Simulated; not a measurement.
ZnO in the zincblende structure, relaxed with r2SCAN in a PAW code: space group F-43m (No. 216), cubic; conventional cell a = 4.553 Å, 11.80 Å³ an atom. Around Zn lie 4 O at 1.97 Å; around O lie 4 Zn at 1.97 Å. The cell was then strained (x, y and z are the cube axes), with the atoms relaxed again; stress is positive in compression. The cell comes from a prototype generator: it can be a known phase or a hypothetical one. Spin polarisation is off.

- Uniaxial +1.84 % along z, other directions held: r2SCAN's stress changes by -3.20 GPa along the strain and -2.38 GPa across it.
- Isotropic -0.85 % on every length: the pressure changes by +4.07 GPa, and the HSE06 gap (Γ) goes from 2.406 to 2.461 eV.
- Uniaxial strain of +2.06 % along [111], atoms relaxed: the xy stress changes by -0.961 GPa.

(1) Estimate C₁₁, C₁₂ and the bulk modulus from the uniaxial step.

(2) What bulk modulus does the isotropic step give?

(3) Give the volume deformation potential of that gap and its pressure coefficient.

(4) Estimate C₄₄.

Answers

(1) With compression positive, C₁₁ ≈ −Δσ∥/ε = (+3.20)/(+0.0184) = 174 GPa and C₁₂ ≈ (+2.38)/(+0.0184) = 129 GPa; B = (C₁₁ + 2C₁₂)/3 = 144 GPa. A one-sided step carries third-order terms: it reads low by some per cent.

(2) Δ ln V = 3 ln(0.9915) = -0.0256, so B ≈ −ΔP/Δ ln V = 159 GPa, against 144 GPa from C₁₁ and C₁₂; one-sided steps of finite size carry third-order terms.

(3) a_V = ΔE_g/Δ ln V = (+0.055)/(-0.0256) = -2.15 eV; dE_g/dP = −a_V/B = +14 meV/GPa, with HSE06's gap and r2SCAN's modulus.

(4) A strain ε along [111] has ε_xy = ε/3 = +0.00687, an engineering shear of 2ε/3, so C₄₄ ≈ −Δσ_xy/(2ε/3) = 70 GPa, atoms relaxed.

The meshes of the hybrids are coarse, so their gaps aren't converged to the digits shown.

Wall-clock times with 2 atoms in the input: r2SCAN single point (4 runs), 2.2 to 2.8 s each; HSE06 single point (2 runs), 22 to 26 s each. They ran on 2 to 4 threads of Arm Neoverse V1 (where recorded). Launch command of the longest: `dft run input.yaml --threads 2 --pin off --max-ram 2211MiB --backend cpu --events-out ev --progress --plain --runs-dir out`. Each time covers all that its run computed. Some hosts were shared, so the times are rough. The program was a development build.
